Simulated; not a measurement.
## CuO: projected density of states with LDA

CuO:

```
CELL_PARAMETERS angstrom
3.17953 0.00000 0.00000
-1.58977 2.75356 0.00000
0.00000 0.00000 4.43149
ATOMIC_POSITIONS crystal
Cu 0.00000 0.00000 0.00000
Cu 0.00000 0.00000 0.50000
O 0.33333 0.66667 0.25000
O 0.66667 0.33333 0.75000
```

Measurements of this composition are mostly on another form, of space group No. 15.

```yaml
Program: an electronic-structure code
Task: projected density of states
Functional: LDA
Potentials_or_basis: built-in PAW
Cutoff: "420 eV (not typed: the program's choice for these potentials)"
k_mesh: 10 × 10 × 6
Occupations: fermi-dirac, width 0.05 eV
Spin: no spin polarisation
```

| Quantity | Value |
| --- | --- |
| Pressure | -9.9 GPa |
| Band gap on the k mesh | none (metal or under the smearing width) |
| Density of states at the Fermi level | 3.70 states/eV per cell |

Stress tensor (GPa, compression positive):
```
-24.41   0.00   0.00
  0.00 -24.41   0.00
  0.00   0.00  19.09
```

Levels at points of the mesh, in eV from the Fermi level:
| k point | band 21 | band 22 | band 23 | band 24 | band 25 | band 26 | band 27 | band 28 | band 29 | band 30 |
| --- | --- | --- | --- | --- | --- | --- | --- | --- | --- | --- |
| (0.00, 0.00, 0.00) | -1.58 | -1.45 | -1.45 | -0.10 | 0.60 | 0.60 | 1.36 | 4.92 | 11.20 | 12.00 |
| (0.00, 0.00, -0.50) | -2.34 | -2.34 | -0.15 | -0.15 | -0.15 | -0.15 | 4.10 | 4.10 | 13.64 | 13.64 |
| (0.00, -0.50, 0.00) | -1.85 | -1.66 | -1.47 | -1.24 | 0.37 | 0.48 | 6.52 | 6.62 | 9.51 | 9.69 |
| (0.00, -0.50, -0.50) | -1.88 | -1.88 | -0.56 | -0.56 | -0.54 | -0.54 | 5.75 | 5.75 | 10.02 | 10.02 |

States per cell in windows of 0.5 eV (zero at the Fermi level; states under -8 eV left out):
| from (eV) | total | Cu 3d | O 2p | Cu 4s | O 2s |
| --- | --- | --- | --- | --- | --- |
| -8.0 | 0.00 | 0.00 | 0.00 | 0.00 | 0.00 |
| -7.5 | 0.13 | 0.03 | 0.07 | 0.03 | 0.00 |
| -7.0 | 0.78 | 0.14 | 0.46 | 0.16 | 0.01 |
| -6.5 | 1.43 | 0.27 | 0.95 | 0.19 | 0.02 |
| -6.0 | 1.27 | 0.33 | 0.81 | 0.09 | 0.01 |
| -5.5 | 1.76 | 0.70 | 0.98 | 0.05 | 0.01 |
| -5.0 | 2.04 | 0.76 | 1.19 | 0.05 | 0.01 |
| -4.5 | 3.04 | 1.26 | 1.71 | 0.02 | 0.01 |
| -4.0 | 1.77 | 0.97 | 0.77 | 0.01 | 0.00 |
| -3.5 | 0.91 | 0.68 | 0.22 | 0.00 | 0.00 |
| -3.0 | 0.99 | 0.85 | 0.12 | 0.01 | 0.00 |
| -2.5 | 4.17 | 3.78 | 0.31 | 0.04 | 0.02 |
| -2.0 | 4.71 | 4.20 | 0.41 | 0.03 | 0.05 |
| -1.5 | 3.14 | 2.52 | 0.49 | 0.04 | 0.06 |
| -1.0 | 1.95 | 1.28 | 0.59 | 0.02 | 0.03 |
| -0.5 | 1.82 | 1.00 | 0.77 | 0.01 | 0.02 |
| 0.0 | 2.06 | 0.99 | 1.05 | 0.01 | 0.01 |
| 0.5 | 0.03 | 0.02 | 0.02 | 0.00 | 0.00 |
| 1.0 | 0.00 | 0.00 | 0.00 | 0.00 | 0.00 |
| 1.5 | 0.01 | 0.00 | 0.00 | 0.01 | 0.00 |
| 2.0 | 0.03 | 0.00 | 0.00 | 0.01 | 0.01 |
| 2.5 | 0.05 | 0.00 | 0.01 | 0.02 | 0.01 |
| 3.0 | 0.07 | 0.00 | 0.02 | 0.04 | 0.02 |
| 3.5 | 0.11 | 0.00 | 0.03 | 0.06 | 0.02 |
| 4.0 | 0.15 | 0.00 | 0.04 | 0.08 | 0.02 |
| 4.5 | 0.24 | 0.01 | 0.06 | 0.13 | 0.03 |
| 5.0 | 0.40 | 0.01 | 0.09 | 0.22 | 0.03 |
| 5.5 | 0.70 | 0.01 | 0.13 | 0.40 | 0.03 |
| 6.0 | 0.80 | 0.01 | 0.15 | 0.46 | 0.02 |
| 6.5 | 0.77 | 0.01 | 0.15 | 0.44 | 0.01 |
| 7.0 | 0.40 | 0.00 | 0.05 | 0.17 | 0.00 |
| 7.5 | 0.17 | 0.00 | 0.01 | 0.06 | 0.00 |

Wall time 5.8 s on 2 threads of Arm Neoverse V2, on a shared host, peak memory 0.35 GiB.

Caveat: the pressure holds a Pulay correction of +1.0 GPa for the finite cutoff; the run has no spin polarisation; semilocal functionals often make such compounds metallic where correlation or magnetic order opens a gap, which also shifts bond lengths; the PAW data sets come from PBE, with cores solved anew for the run's functional, which leaves a small shift of forces and pressure. With open d or f shells a metallic result of LDA can be an artefact of self-interaction; +U or a hybrid may open a gap.
